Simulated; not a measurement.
**A plane-wave run on ZnCu₂SnSe₄**

input.yaml

```yaml
crystal:
  lattice:
    - [7.167451, 0.0, 0.0]
    - [-2.257934, -6.749081, 0.0]
    - [0.0, 0.0, 23.17826591]
  atoms:
    - { symbol: Sn, position: [0.62765, 0.619415, 0.36761227] }
    - { symbol: Sn, position: [0.09881, 0.116229, 0.55205817] }
    - { symbol: Se, position: [0.013433, 0.77003, 0.36860979] }
    - { symbol: Se, position: [0.505832, 0.24726, 0.54603588] }
    - { symbol: Se, position: [0.978943, 0.242614, 0.45713068] }
    - { symbol: Se, position: [0.477624, 0.733462, 0.62944331] }
    - { symbol: Se, position: [0.498117, 0.236053, 0.36672286] }
    - { symbol: Se, position: [0.998863, 0.733477, 0.54971514] }
    - { symbol: Se, position: [0.479669, 0.743995, 0.45670245] }
    - { symbol: Se, position: [0.997856, 0.246622, 0.63205325] }
    - { symbol: Cu, position: [0.104335, 0.612592, 0.45815861], spin: 1.0 }
    - { symbol: Cu, position: [0.620418, 0.130296, 0.63327714], spin: 1.0 }
    - { symbol: Cu, position: [0.606319, 0.115091, 0.4544802], spin: -1.0 }
    - { symbol: Cu, position: [0.107989, 0.605575, 0.63077025], spin: -1.0 }
    - { symbol: Zn, position: [0.116879, 0.118326, 0.37312524] }
    - { symbol: Zn, position: [0.608945, 0.615629, 0.54729017] }
kpoints:
  mp_grid: { grid: [3, 3, 1], shift: [0.0, 0.0, 0.0] }
magnetization:
  spin_polarized: true
scf:
  occupations: { method: fermi_dirac }
  lower_state_search: "off"
  max_iter: 200
hamiltonian:
  pseudopotentials: { kind: paw }
  xc: r2scan
efield:
  axis: 3
  dipole_correction: true
basis:
  ecutwfc: 500
  fft_grid_basis: typed
output:
  forces: true
  stress: true
  eigenvalues: true
  bader: true
  populations: true
  elf: true
  write_potential: true
  volumetric_format: npy
  dos:
    e_range: [-12, 8]
    de: 0.05
    projected: { site_lists: { Cu: [Cu], Se: [Se], Sn: [Sn], Zn: [Zn] } }
    method: { smearing: { sigma: 0.1, scheme: gaussian } }
  write_potential_components: true
checkpoint:
  read: saved_state
```

The run starts from an earlier solution of this cell. The state carries no moments; the state need not be the lowest.

Output (shortened):

```
Pseudopotentials: kind: paw
Pseudopotential: Sn, paw, valence charge 14, recommended cutoff 500 eV (meta_gga), Sn.paw
Pseudopotential: Se, paw, valence charge 16, recommended cutoff 500 eV (meta_gga), Se.paw
Pseudopotential: Cu, paw, valence charge 19, recommended cutoff 500 eV (meta_gga), Cu.paw
Pseudopotential: Zn, paw, valence charge 12, recommended cutoff 500 eV (meta_gga), Zn.paw
Functional definition: r2SCAN
  exchange = r2scan_x(k0 = k0, k1 = k1, a1 = a1)
  correlation = r2scan_c
Crystal: 16 atoms, lattice volume = 1121.219 Å³
Basis set: ecut = 500 eV, 28395 PW (Γ), exchange–correlation on 216×216×720 points (64 copies of the dense FFT grid, shifted against one another)
Bands: 156, of which v1, the nominal top of the filled ones, is band 128 counted from 1 (127 counted from 0)
Symmetry: 1 space group operations
k-points: 5 of 9 (time reversal used)
Initial density: read from a saved state, or passed on in memory by an earlier SCF of this step, an earlier step, the calling program or the single point that the run made first
Starting moments: Σ|m| = 4 μB on 4 of 16 sites; this step starts from the density that it was given
Functional: x = r2scan, c = r2scan; τ floored in thin density (d = 2e-4 eV/Å³)
Magnetization: -0.0001 μB (128.0000 up, 128.0000 down)
Absolute magnetization: 0.0004 μB (∫|ρ↑−ρ↓|, with the PAW one-centre terms)
Spin contamination: 0.0000 ħ² per cell (⟨S²⟩ above its minimum at these occupations)
Per-site moments (μB) at R_I (Å): [(-3.489e-5, 1.0676), (-5.919e-7, 0.9450), (-2.095e-5, 0.9708), (6.848e-6, 1.0011), (1.167e-6, 1.0193), (3.484e-5, 0.9862), (-2.256e-5, 1.0023), (2.777e-6, 0.9605), (-2.346e-5, 1.0337), (2.515e-6, 0.9450), (-9.131e-6, 1.0294), (3.036e-5, 1.0011), (-9.286e-6, 1.0023), (2.795e-5, 0.9605), (7.639e-8, 0.9708), (-7.656e-7, 0.9862)]
Free energy (F): -89080.8539 eV
Harris-Foulkes:  -89080.8539 eV  (|F-HF|=3.57e-9)
Internal energy: -89080.6047 eV  (E = F + TS)
E sigma→0 (E₀):  -89080.7293 eV
Entropy (-TS):   -0.2492 eV (-15.573 meV/atom)
Fermi energy:    -0.5968 eV
Dipole field:    D = -0.0108 V/Å  (p = -0.0669 e·Å, saw-weighted, corrected)
Work function:   Φ+ = 5.0136 eV   Φ− = 4.7632 eV
Levels:          The Fermi level and band energies are counted from a zero that moves with the ramp; work functions are not
--- Per-component energies (eV) ---
  E_band       = -7676.4586
  E_kinetic    = 2766.7628
  E_local      = -254195.2458  (includes V_loc(G=0)·N_el)
  E_nonlocal   = -1958.1915
  E_hartree    = 124596.7078
  E_xc         = -2098.0817
  E_vxc        = -1631.8556  (∫ρ·V_xc dr)
  E_paw        = -34180.3514  (= ΣΔE_a)
  E_vpaw       = -1947.4011  (= ΣTr[D̂ρ^β])
  E_aug_tail   = -0.0012  (compensation charges beyond the density's cutoff)
  E_vtau       = 95.7109  (kinetic-family band-sum trace: ∫τ·v_τ [+ j·A + Jᵃ·Aᵃ] dr)
  E_efield     = 0.0004  (sawtooth field / dipole correction)
  E_vefield    = 0.3462  (∫n·V_field dr)
  E_ewald      = 76002.0130
  E_core_change = -14.2172  (= ΣΔE_core)
  E_smearing   = -0.2492  (= −TS)
--- Stress (GPa, compression-positive) ---
       -1.7406       0.6517      -0.3386
        0.6517      -1.3723      -0.4476
       -0.3386      -0.4476      -0.1206
  P = ⅓ Tr σ = -1.0778 GPa (-10.778 kbar)
--- Bader charges: 16 sites ---
  site symbol  charge [e]  shift [e]    m [muB]
     0     Sn      0.9458     0.0014    -0.0001
     1     Sn      1.2561     0.0021     0.0000
     2     Se     -0.7332     0.0004     0.0000
     3     Se     -0.6914     0.0013     0.0000
     4     Se     -0.7366     0.0017     0.0000
     5     Se     -0.7314     0.0008     0.0001
     6     Se     -0.7332     0.0015     0.0000
     7     Se     -0.6783     0.0015     0.0000
     8     Se     -0.7183     0.0022     0.0000
     9     Se     -0.6955     0.0021     0.0000
    10     Cu      0.4767     0.0026     0.0000
    11     Cu      0.4915     0.0019     0.0000
    12     Cu      0.4758     0.0024     0.0000
    13     Cu      0.4849     0.0010     0.0000
    14     Zn      0.7954     0.0004     0.0000
    15     Zn      0.7919     0.0004     0.0000
```

Absolute energies hang on the potentials; compare differences alone.

Origin: a slab in vacuum, so it need not be a known compound. Caveats: the exchange-correlation potential is rough where the density is thin; the k mesh is coarse if the cell is a metal; atoms or cell far from equilibrium; stress is the mean over slab and vacuum.

Cost: the run behind this (16 atoms in its input) took 17 min on 4 threads (processor not recorded). The program was a development build.
